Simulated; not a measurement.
## YbZn3 in the AuCu3-type structure

The computed numbers are results of PBE, scalar-relativistic (no spin polarisation) in a plane-wave PAW code at 420 eV, Γ-centred 8×8×8 mesh, 0.05 eV Gaussian smearing; PAW files: the program's generated set soft_2.

```xyz
4
Lattice="4.2815 0.0000 0.0000 0.0000 4.2815 0.0000 0.0000 0.0000 4.2815" Properties=species:S:1:pos:R:3 pbc="T T T"
Yb    0.0000    0.0000    0.0000
Zn    0.0000    2.1407    2.1407
Zn    2.1407    2.1407    0.0000
Zn    2.1407    0.0000    2.1407
```

The start was a prototype's sites filled with these elements, not a measured cell.

The cell has space group Pm-3m (read at 0.01 Å). In it the stress is 0.01, 0.01, 0.01, 0.00, 0.00, 0.00 GPa and the largest force component 0.000 eV/Å. Each change below starts from this cell, without further relaxation. Stress is in GPa, positive in compression, in the order xx, yy, zz, yz, xz, xy; energies are counted from the cell above and are free energies with the smearing's entropy, which match forces and stress in a metal.

Problem. One atom was moved along a Cartesian axis, and these forces appeared. Which atom, and about how far?
```
atom  Fx (eV/Å)      Fy     Fz
 Yb1      0.000  -0.447  0.000
 Zn2      0.000   0.211  0.000
 Zn3      0.000   0.211  0.000
 Zn4      0.000   0.024  0.000
```

Solution. Atom 1 (Yb) is moved by 0.08 Å along y; the energy changes by 17.8 meV per cell.

Problem. What happens when atom 1 (Yb) is moved by 0.05 Å along z?

Solution. The energy changes by 7.0 meV per cell, and the force on it along the shift is -0.279 eV/Å (−F/u = 5.57 eV/Å²). Stress: 0.05, 0.05, 0.04, 0.00, 0.00, 0.00.
| atom | Fx (eV/Å) | Fy | Fz |
| --- | --- | --- | --- |
| Yb1 | 0.000 | 0.000 | -0.279 |
| Zn2 | 0.000 | 0.000 | 0.131 |
| Zn3 | 0.000 | 0.000 | 0.016 |
| Zn4 | 0.000 | 0.000 | 0.131 |
In a harmonic crystal the energy would rise by −½F·u = ½ × 5.57 × 0.05² eV = 7.0 meV, which matches.

Problem. What stress follows from an engineering strain of 2 % in xy, atoms carried along?

Solution. 0.03, 0.03, 0.06, 0.00, 0.00, -0.53 GPa; the energy changes by 2.5 meV per cell.
The change of the stress over the strain gives a clamped-atom stiffness of about 27 GPa for this component.
In a harmonic crystal the energy would rise by V(½Cε² − σ₀ε), with σ₀ the stress of the unstrained cell, = 2.6 meV, which matches.

Problem. A single strain component, atoms carried along, gave the stress -1.39, -0.65, -0.65, 0.00, 0.00, 0.00. Which component, and about how large?

Solution. An engineering strain of 2 % in xx; the energy changes by 6.6 meV per cell.

Problem. All atoms and the cell are disturbed at random:
```xyz
4
Lattice="4.2115 0.0464 -0.0010 0.0464 4.3024 -0.0224 -0.0010 -0.0224 4.2449" Properties=species:S:1:pos:R:3 pbc="T T T"
Yb   -0.1161   -0.0034    0.1391
Zn   -0.0355    2.0494    2.0725
Zn    2.0389    2.4900   -0.1989
Zn    2.3696   -0.2096    2.2088
```
Give the energy change, the stress and the forces.

Solution. 529.0 meV per cell; stress 3.97, 3.78, 5.78, -0.18, -1.04, -0.46 GPa.
```
atom  Fx (eV/Å)      Fy      Fz
 Yb1      1.153   0.618  -0.781
 Zn2      0.108   0.193   0.485
 Zn3     -0.040  -1.180   0.379
 Zn4     -1.221   0.368  -0.083
```

Problem. All atoms and the cell are disturbed at random:
```
CELL_PARAMETERS angstrom
4.28609 0.03716 0.02244
0.03716 4.26182 0.02089
0.02244 0.02089 4.32229
ATOMIC_POSITIONS crystal
Yb 0.99628 0.99351 0.02796
Zn 0.01610 0.47338 0.54054
Zn 0.48881 0.47895 0.97490
Zn 0.49881 0.05417 0.45661
```
Give the energy change, the stress and the forces.

Solution. 175.6 meV per cell; stress 1.89, 0.58, 0.88, -0.11, -0.39, -0.85 GPa.
```
atom  Fx (eV/Å)      Fy      Fz
 Yb1      0.046  -0.362  -0.673
 Zn2     -0.120   0.271  -0.180
 Zn3      0.110   0.192   0.013
 Zn4     -0.036  -0.102   0.839
```

Without a U the 4f levels of Yb lie too near the Fermi level, so their share of the states there, and what hangs on it, is overstated. Scalar-relativistic only: spin–orbit splittings of the heavy atoms' levels are missing. Spin polarisation wasn't allowed in this run, so with an open shell this may not be the ground state.

Timing: 7 timed runs behind this (PBE single point; inputs of 4 atoms) took 7.3 to 38 s of wall time each (median 15 s), on 2 threads of Arm Neoverse V2. Launch command: `dft run input.yaml --threads 2 --pin off --max-ram 2662MiB --backend cpu --events-out ev --progress --plain --runs-dir out`. The hosts were shared, and the program was a development build.
